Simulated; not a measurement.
An ordered 4-atom cell of AlBAs2 on the zincblende lattice (P-4m2), relaxed with r2SCAN: 5 runs in a PAW code, each a calculation of independent-particle optics. Space group P-4m2 (No. 115), tetragonal; conventional cell a = 3.661 Å, c = 5.413 Å, 18.14 Å³ an atom. B has 4 As at 2.16 Å; As has 2 B at 2.16 Å and 2 Al at 2.40 Å; Al has 4 As at 2.40 Å. Computed, not measured; no magnetism was allowed, and whether the structure is a known phase isn't checked.

```
CELL_PARAMETERS angstrom
3.66088 0.00000 0.00000
0.00000 3.66088 0.00000
0.00000 0.00000 5.41298
ATOMIC_POSITIONS crystal
B 0.00000 0.00000 0.00000
As 0.00000 0.50000 0.21287
Al 0.50000 0.50000 0.50000
As 0.50000 0.00000 0.78713
```

On meshes this coarse, single peaks can be features of the mesh. No local fields, no excitons; the zone sum runs over the cells of the mesh, and ε∞ includes the bands left out of the spectrum. Up to four peaks are listed, those above 15 % of the tallest and inside the complete range; the four can differ from row to row. Rows marked drawn have settings drawn at random (some not listed).

```
functional  k mesh  broadening (eV)    scissors (eV)  range (eV)  settings  direct gap on the mesh before scissors (eV)  ε∞ xx  ε∞ yy  ε∞ zz  complete up to (eV)  tallest peaks of mean ε₂ (eV)
       PBE   6×6×4              0.1             0.00        0–12    chosen                                         0.73  11.53  11.53  12.10                 12.0                 2.75 3.90 4.45
    r2SCAN   6×6×4              0.1             0.00        0–12    chosen                                         1.02  10.01  10.01  10.45                 12.0                 3.10 4.30 4.85
       PBE   6×6×4              0.1  0.70 (to HSE06)        0–12    chosen                                         0.73  10.01  10.01  10.45                 12.0                 3.45 4.60 5.15
    PBEsol   4×4×4             0.03             0.00         2–6     drawn                                         0.62  11.92  11.92  12.48                  6.0                      3.80 4.40
    r2SCAN   4×4×2             0.03             1.00        0–30     drawn                                         1.03   8.45   8.45   8.78                 30.0            5.25 5.85 7.00 7.20
```

Spin-orbit coupling is left out.

Time and hardware: 5 timed runs behind this (inputs of 4 atoms) took 18 to 43 s of wall time each (median 27 s), on 4 threads of Arm Neoverse N1. Launch command: `dft run input.yaml --threads 4 --pin off --max-ram 3686MiB --backend cpu --events-out ev --progress --plain --runs-dir out`. The hosts were shared, so the times are rough. The program was a development build.
